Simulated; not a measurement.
Level of theory: DFT PBE, scalar-relativistic, plane waves, PAW. All cells share a 420 eV cutoff and Γ-centred k meshes spaced at most about 0.3 Å⁻¹ (about 0.25 or finer for metals, 2π included). No spin polarisation.

Temperature and zero-point effects are left out.

Two relaxed structures of MgBeTe3:

A.

```xyz
5
Lattice="6.1717 0.0000 0.0000 -3.0859 5.3449 0.0000 0.0000 0.0000 4.9410" Properties=species:S:1:pos:R:3 pbc="T T T"
Mg    0.0000    0.0000    2.4705
Be    0.0000    0.0000    0.0000
Te    3.0859    0.0000    0.0000
Te   -1.5429    2.6724    0.0000
Te    1.5429    2.6724    0.0000
```

B.

```xyz
5
Lattice="3.7638 0.0000 0.0000 0.0000 3.7638 0.0000 0.0000 0.0000 8.4356" Properties=species:S:1:pos:R:3 pbc="T T T"
Mg    0.0000    0.0000    0.0000
Be    1.8819    1.8819    4.2178
Te    1.8819    1.8819    6.8180
Te    1.8819    1.8819    1.6175
Te    0.0000    0.0000    4.2178
```

Problem. Which would you expect to be lower, and how large is the difference?

Solution. B is lower, by 0.63 eV/atom. A has space group P6/mmm (No. 191), 32.6 Å³/atom and no gap on its mesh; B has space group P4/mmm (No. 123), 23.9 Å³/atom and no gap. Counting Te atoms around Be and Mg (those within 1.25 times the shortest such distance or 1.15 times the sum of covalent radii; the shortest distance is added where it is long for a bond), A has Mg 12 from 4.0 Å, Be 6 from 3.1 Å and B has Mg 8, Be 6. The denser one is the lower, and pressure would at first widen the difference. Both come from invented guesses. The lowest form computed isn't among them: it has space group Cm (No. 8), 34.4 Å³/atom and lies 99 meV/atom below the best shown.

These runs have no spin–orbit coupling, which can matter for Te. Cells relaxed within their symmetry can be saddle points. Some structure types and database cells were kept out of the candidates from the start, so a known form may be missing.
